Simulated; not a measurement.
## Na₄IN, before and after

Recipe of this trial structure of Na₄IN: species swapped into a database cell of RbAlF4 (P4/mmm, No. 123), with I on the Rb sites, N on the Al sites and Na on the F sites. Its size is a rough estimate.

start.xyz

```xyz
6
Lattice="4.0136 0.0000 0.0000 0.0000 4.0136 0.0000 0.0000 0.0000 6.9180" Properties=species:S:1:pos:R:3 pbc="T T T"
Na    2.0068    0.0000    0.0000
Na    0.0000    2.0068    0.0000
Na    0.0000    0.0000    1.9163
Na    0.0000    0.0000    5.0017
I     2.0068    2.0068    3.4590
N     0.0000    0.0000    0.0000
```

These are results of DFT PBE, scalar-relativistic, plane waves, PAW, not measurements. Cutoff 420 eV, Gaussian smearing, Γ-centred meshes. Cell and atoms relax first on a coarse mesh, the cell is then made exact in the group found at 0.06 to 0.08 Å, and last on a converged mesh; the steps can't lower the symmetry of their start. No spin polarisation.

end.xyz

```xyz
6
Lattice="4.6254 0.0000 0.0000 0.0000 4.6254 0.0000 0.0000 0.0000 8.0835" Properties=species:S:1:pos:R:3 pbc="T T T"
Na    2.3127    0.0000    0.0000
Na    0.0000    2.3127    0.0000
Na    0.0000    0.0000    2.3199
Na    0.0000    0.0000    5.7636
I     2.3127    2.3127    4.0418
N     0.0000    0.0000    0.0000
```

The symmetry stays P4/mmm (No. 123). The volume per atom grows by 55.2 %, from 18.6 to 28.8 Å³. The shortest distance goes from 1.92 Å (Na–N) to 2.31 Å (Na–N).

```yaml
Volume_per_atom: 28.82 Å³
Density: 2.24 g/cm³
Formation_energy: −0.23 eV/atom
Gap_on_the_8×8×4_mesh_of_the_6-atom_cell: 0 eV (the bands overlap slightly)
```

Energies over the elements count from the elements' standard structures at the same level (N₂ as a molecule), with no fitted energy shifts.

The last run used Gaussian smearing of 0.10 eV. Spin–orbit coupling, which can matter for I, is left out. The zero gap may come from the functional, which often closes small gaps, or the cell may be a true semimetal. The reference form of I is held partly by dispersion forces, which this level lacks. Symmetry constrained the relaxation, so the result can be a saddle point. Another cell of the same search, in R-3m, lies 22 meV/atom lower, so this cell isn't the stable form at this level.

Wall times with 6 atoms in the input, where recorded: PBE single point (2 runs), 6.3 s each; PBE cell relaxation (3 runs), 8.2 to 87 s each. They ran on one thread of AMD EPYC 9R45 (Zen 5). Launch command: `dft run input.yaml --threads 1 --pin off --max-ram 2560MiB --backend cpu --events-out ev --progress --plain --runs-dir out`. Each time covers all that its run computed. The hosts were shared, so the times are rough. The program was a development build.
